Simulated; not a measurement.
Method: DFT PBE, scalar-relativistic, plane waves, PAW. Settings: cutoff 420 eV, Γ-centred meshes spaced at most about 0.3 Å⁻¹, and about 0.25 Å⁻¹ or finer for metals (2π included), Gaussian smearing. No spin polarisation.

All energies are static (0 K, no zero-point motion).

Two forms of Pd2Pt were relaxed alike.

A. Space group Fm-3m (No. 225), cubic, a = 6.068 Å. Pd is surrounded by 4 Pt at 2.63 Å and 6 Pd at 3.03 Å; Pt has 8 Pd at 2.63 Å.

B. Space group P6/mmm (No. 191), hexagonal, a = 4.513 Å, c = 2.666 Å. Around Pd lie 5 Pd at 2.61–2.67 Å and 6 Pt at 2.93 Å; Pt has 2 Pt at 2.67 Å and 12 Pd at 2.93 Å.

Problem. Which form is favoured at zero pressure, and by what margin per atom?

Solution. B is lower, by 293 meV/atom. A has the fluorite type, space group Fm-3m (No. 225), 18.6 Å³/atom and no gap on its mesh; B has space group P6/mmm (No. 191), 15.7 Å³/atom and no gap. Counting all near atoms (those within 1.25 times the shortest distance at each site; a plus sign parts nearer from farther groups), A has Pd 4+6, Pt 8 and B has Pd 11, Pt 14. The denser one is the lower, and pressure would at first widen the difference. Even the lower one lies +0.12 eV/atom against the reference forms of the elements (uncorrected), so neither is stable at this level. Both come from invented guesses.

These runs have no spin–orbit coupling, which can matter for Pt. Cells relaxed within their symmetry can be saddle points.
